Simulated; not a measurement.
Input

```yaml
crystal:
  lattice:
    - [6.097042556, 0.0, 0.0]
    - [0.0, 6.097042556, 0.0]
    - [0.0, 0.0, 6.097042556]
  atoms:
    - { symbol: "N", position: [0.0521682457, 0.0521682457, 0.0521682457] }
    - { symbol: "N", position: [0.4478317543, 0.9478317543, 0.5521682457] }
    - { symbol: "N", position: [0.5521682457, 0.4478317543, 0.9478317543] }
    - { symbol: "N", position: [0.9478317543, 0.5521682457, 0.4478317543] }
    - { symbol: "N", position: [0.9478317543, 0.9478317543, 0.9478317543] }
    - { symbol: "N", position: [0.5521682457, 0.0521682457, 0.4478317543] }
    - { symbol: "N", position: [0.4478317543, 0.5521682457, 0.0521682457] }
    - { symbol: "N", position: [0.0521682457, 0.4478317543, 0.5521682457] }
hamiltonian:
  xc: pbe
  pseudopotentials:
    kind: paw
    paw:
      "N": "pseudopotentials/N.paw"
basis:
  ecutwfc: 420
  fft_grid_basis: typed
kpoints:
  mp_grid: { grid: [5, 5, 5], shift: [0, 0, 0] }
magnetization:
  spin_polarized: false
scf:
  occupations: { method: fermi_dirac, width: 0.05 }
```

Output

```
Engine: dft, x86_64-unknown-linux-gnu
Pseudopotentials: kind: paw
Pseudopotential: N, paw, valence charge 5, recommended cutoff 420 eV (normal) 
Functional definition: PBE
  parameter kappa = 0.804
  parameter beta = 0.06672455060314922
  exchange = pbe_x(kappa = kappa, mu = beta*pi^2/3)
  correlation = pbe_c(beta = beta)
Crystal: 8 atoms, lattice volume = 226.651 Å³
Basis set: ecut = 420 eV, 4385 PW (Γ)
Bands: 28, of which v1, the nominal top of the filled ones, is band 20 counted from 1 (19 counted from 0)
Symmetry: 24 space group operations
Space group: Pa-3 (ITA 205), of the structure as read, at distance tolerance 6.1e-5 Å
k-points: 11 of 125
Non-local potential: N, projectors of the file, l = 0: 2, l = 1: 2, l = 2: 1
PAW form: soft (Blöchl's): semilocal exchange-correlation on the pseudo side does not see the compensation charge
PAW one-centre angular grid: N, 110 points (default); XC on 64 Gauss nodes
Initial density: superposition of atomic densities (neutral atoms: chi_scale 0, normalization atom), corrected by the library's trained network
Initial wavefunctions: pseudopotential atomic-orbital guess
Functional: x = pbe(κ = 0.804, μ = 0.2195149727645171), c = pbe(β = 0.06672455060314922)
SCF iter   1: F=—  HF=-3072.188498 eV  |F-HF|=—  |Δ(HF+E_count)|=         —  Δρ=4.78e-3  dr2=5.28e-2  ethr=1.77e-3  ⟨swp⟩=4.9  Hψ=1317  notcnv=0
SCF iter   2: F=—  HF=-3072.205182 eV  |F-HF|=—  |Δ(HF+E_count)|=   1.67e-2  Δρ=2.01e-3  dr2=8.22e-3  ethr=1.32e-4  ⟨swp⟩=2.8  Hψ=636  notcnv=0  defer=16
SCF iter   3: F=—  HF=-3072.210374 eV  |F-HF|=—  |Δ(HF+E_count)|=   5.19e-3  Δρ=5.93e-4  dr2=5.03e-4  ethr=2.06e-5  ⟨swp⟩=2.0  Hψ=526  notcnv=0  defer=16
SCF iter   4: F=—  HF=-3072.210382 eV  |F-HF|=—  |Δ(HF+E_count)|=   7.79e-6  Δρ=4.45e-5  dr2=2.24e-6  ethr=1.26e-6  ⟨swp⟩=2.8  Hψ=477  notcnv=0  defer=16
SCF iter   5: F=—  HF=-3072.210315 eV  |F-HF|=—  |Δ(HF+E_count)|=   6.71e-5  Δρ=9.83e-6  dr2=6.59e-8  ethr=5.59e-9  ⟨swp⟩=2.0  Hψ=512  notcnv=0  defer=16
SCF iter   6: F=-3072.210315 eV  HF=-3072.210315 eV  |F-HF|=3.43e-10  |Δ(HF+E_count)|=   2.32e-8  Δρ=5.17e-7  dr2=3.43e-10  ethr=1.65e-10  ⟨swp⟩=1.0  Hψ=805  notcnv=0
SCF 1 converged in 6 iterations: F = -3072.210315 eV  dr2 = 3.43e-10
SCF converged after 6 iterations
Free energy (F): -3072.210315 eV
Harris-Foulkes:  -3072.210315 eV  (|F-HF|=3.43e-10)
Internal energy: -3072.210315 eV  (E = F + TS)
E sigma→0 (E₀):  -3072.210315 eV
Fermi energy:    -2.729835 eV
--- Per-component energies (eV) ---
  E_band       = -460.180740
  E_kinetic    = 1002.085441
  E_local      = -3253.549707  (includes V_loc(G=0)·N_el)
  E_nonlocal   = 383.873076
  E_hartree    = 1071.890296
  E_xc         = -460.341047
  E_vxc        = -582.220609  (∫ρ·V_xc dr)
  E_paw        = -1018.658322  (= ΣΔE_a)
  E_vpaw       = -154.150623  (= ΣTr[D̂ρ^β])
  E_aug_tail   = 0.000690  (compensation charges beyond the density's cutoff)
  E_ewald      = -797.510741
  E_smearing   = -0.000000  (= −TS)
  E_closure    = -0.000000  (closes the sum)
  Σ components = -3072.210315   (vs F -3072.210315, Δ=0.00e0)
```

Time and hardware: the run behind this (8 atoms in its input) needed 2.8 s on 2 threads (processor not recorded). The program was a development build.
